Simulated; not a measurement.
Zincblende LaBi, relaxed with r2SCAN in a PAW code. The symmetry is F-43m (No. 216, cubic); a = 7.388 Å in the conventional setting, 50.41 Å³ an atom. La is surrounded by 4 Bi at 3.20 Å; Bi is surrounded by 4 La at 3.20 Å.

The axes x, y and z are those of this cell:
```
CELL_PARAMETERS angstrom
0.00000 3.69402 3.69402
3.69402 0.00000 3.69402
3.69402 3.69402 0.00000
ATOMIC_POSITIONS crystal
La 0.00000 0.00000 0.00000
Bi 0.25000 0.25000 0.25000
```

Unstrained: The HSE06 gap is direct at W: 1.738 eV. Meshes: HSE06 4×4×4. Strains are changes of length per length. After each strain the atoms were relaxed again with r2SCAN within the symmetry that the strain leaves, so tilts or polar shifts that break it weren't tested; points keep the names that they have in the unstrained zone. All values are calculated for a non-magnetic cell, which may be hypothetical.

(1) Estimate what uniaxial +4.51 % along x, other directions held does to the gap.

(2) Apply uniaxial -2.26 % along z, other directions held. How far does the gap move, against the unstrained cell?

(3) Estimate what epitaxial -4.07 % in the xy plane, free normal strain +6.72 % does to the gap.

(4) Order the strained cells by their HSE06 gap, smallest first.
A. uniaxial -2.26 % along z, other directions held
B. epitaxial -4.07 % in the xy plane
C. uniaxial +4.51 % along x, other directions held

Results:

(1) HSE06: the gap goes from 1.738 to 1.692 eV (-0.046 eV); the edges move from W to X.

(2) HSE06: the gap goes from 1.738 to 1.679 eV (-0.059 eV).

(3) HSE06: the gap goes from 1.738 to 1.425 eV (-0.313 eV); the edges move from W to X.

(4) B (1.42 eV), A (1.68 eV), C (1.69 eV).

Spin-orbit coupling is left out; in compounds of Pb, Bi, Tl or Hg it can lower a gap by up to about 1 eV, split its edges or invert the bands.

The meshes of the hybrids are coarse, so their gaps aren't converged to the digits shown.

Time and hardware: 4 timed runs behind this (HSE06 single point; inputs of 2 atoms) took 30 to 52 s of wall time each, on 2 to 4 threads (processor not recorded). Launch command of the longest: `dft run input.yaml --threads 2 --pin off --max-ram 2211MiB --backend cpu --events-out ev --progress --plain --runs-dir out`. The program was a development build.
